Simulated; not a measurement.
**Structures of Rb$_{3}$Pt: which is lowest?**

Plane-wave DFT with scalar-relativistic PAW potentials, cutoff 420 eV, Γ-centred meshes chosen by cell and gap, Gaussian smearing with energies taken to zero width. Every cell was relaxed (cell and atoms) in a run of its own, within the symmetry of its start. Functional: PBE.

Relaxed structures (starts from databases or built by putting these elements on another compound's sites):
A. Fm-3m, 4 atoms in the computed cell, a = 8.624 Å; sites (symmetry × multiplicity) Rb -43m × 8 + m-3m × 4, Pt m-3m × 4; start: built
B. P6_3/mmc, 8 atoms in the computed cell, a = 9.810 Å, c = 4.942 Å; sites (symmetry × multiplicity) Rb mm2 × 6, Pt -6m2 × 2; start: built
C. R-3c, 8 atoms in the computed cell, a = 8.448 Å, c = 23.193 Å; sites (symmetry × multiplicity) Rb .2 × 18, Pt -3. × 6; start: built
D. P6/mmm, 4 atoms in the computed cell, a = 6.123 Å, c = 6.711 Å; sites (symmetry × multiplicity) Rb -6m2 × 2 + 6/mmm × 1, Pt 6/mmm × 1; start: built

Question: Rank them by energy. Could pressure change the order?

Answer:
| structure | group | E − E(lowest) (meV/atom) | V (Å³/atom) | gap on mesh (eV) |
| --- | --- | --- | --- | --- |
| C | R-3c | 0.0 | 59.73 | 0.00 |
| D | P6/mmm | 29.1 | 54.48 | 0.00 |
| B | P6_3/mmc | 37 | 51.49 | 0.00 |
| A | Fm-3m | 132 | 40.09 | 0.00 |

C is lowest, 29 meV/atom under D. B is denser by 8.25 Å³/atom, so pressure favours it: ΔE/ΔV, with ΔE in eV and 1 eV/Å³ = 160.2 GPa, gives about 0.7 GPa for equal enthalpy if both cells were rigid, a rough figure since the two compress differently. Other structures may lie lower than all of these, and vibrations aren't counted.

Spin-orbit coupling is left out, which matters for the bands of heavy elements.

Timing: 4 timed runs behind this (PBE cell relaxation; inputs of 4 to 8 atoms) took 24 s to 1.9 min of wall time each, on one thread of Arm Neoverse V2 or Intel Xeon 6975P-C (Granite Rapids). Launch command: `dft run input.yaml --threads 1 --pin off --max-ram 2560MiB --backend cpu --events-out ev --progress --plain --runs-dir out`. The hosts were shared with other jobs. The program was a development build.
